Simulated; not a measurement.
Method: DFT PBE, scalar-relativistic, plane waves, PAW, and for the lanthanide a 4f-in-core norm-conserving potential. All cells share a 690 eV cutoff and Γ-centred k meshes spaced at most about 0.3 Å⁻¹ (about 0.25 or finer for metals, 2π included). No spin polarisation.

These are static total energies at zero pressure.

Two forms of TmB3Au were relaxed alike.

1.

```cif
data_structure
_symmetry_space_group_name_H-M 'R3m:H'
_symmetry_Int_Tables_number 160
_cell_length_a 5.3168
_cell_length_b 5.3168
_cell_length_c 8.1381
_cell_angle_alpha 90.000
_cell_angle_beta 90.000
_cell_angle_gamma 120.000
_cell_volume 199.23
loop_
_atom_site_label
_atom_site_type_symbol
_atom_site_symmetry_multiplicity
_atom_site_Wyckoff_symbol
_atom_site_fract_x
_atom_site_fract_y
_atom_site_fract_z
_atom_site_occupancy
Tm1 Tm 3 a 0.33333 0.66667 0.69465 1
B1 B 9 b 0.54078 0.77039 0.35559 1
Au1 Au 3 a 0.33333 0.66667 0.06949 1
```

2.

```cif
data_structure
_symmetry_space_group_name_H-M 'Amm2'
_symmetry_Int_Tables_number 38
_cell_length_a 3.0838
_cell_length_b 5.3129
_cell_length_c 7.2269
_cell_angle_alpha 90.000
_cell_angle_beta 90.000
_cell_angle_gamma 90.000
_cell_volume 118.40
loop_
_atom_site_label
_atom_site_type_symbol
_atom_site_symmetry_multiplicity
_atom_site_Wyckoff_symbol
_atom_site_fract_x
_atom_site_fract_y
_atom_site_fract_z
_atom_site_occupancy
Tm1 Tm 2 a 0.00000 0.50000 0.03278 1
B1 B 4 e 0.50000 0.66050 0.71398 1
B2 B 2 a 0.00000 0.50000 0.66163 1
Au1 Au 2 b 0.50000 0.50000 0.39645 1
```

Problem. Which form is favoured at zero pressure, and by what margin per atom?

Solution. Cell 2 is lower, by 77 meV/atom. Cell 1 has space group R3m (No. 160), 13.3 Å³/atom and no gap on its mesh; cell 2 has space group Amm2 (No. 38), 11.8 Å³/atom and no gap. Counting B atoms around Au and Tm (those within 1.25 times the shortest such distance or 1.15 times the sum of covalent radii, 1.27 where that leaves under three; a plus sign parts nearer from farther groups), cell 1 has Tm 9, Au 3+3 and cell 2 has Tm 11, Au 2+4. Cell 1 holds B–B units of three or more atoms (shortest 1.65 Å); cell 2 holds B–B chains (shortest 1.71 Å). The denser one is the lower, and pressure would at first widen the difference. Both come from invented guesses. The lowest form computed isn't among them: it has space group P6_3/mmc (No. 194), 12.1 Å³/atom and lies 5 meV/atom below the best shown.

These runs have no spin–orbit coupling, which can matter for Au. Cells relaxed within their symmetry can be saddle points. Some candidate types were left out of the draw beforehand, so a known form may be missing.

The lanthanide is trivalent by construction, without f bands, f moments or other valences.
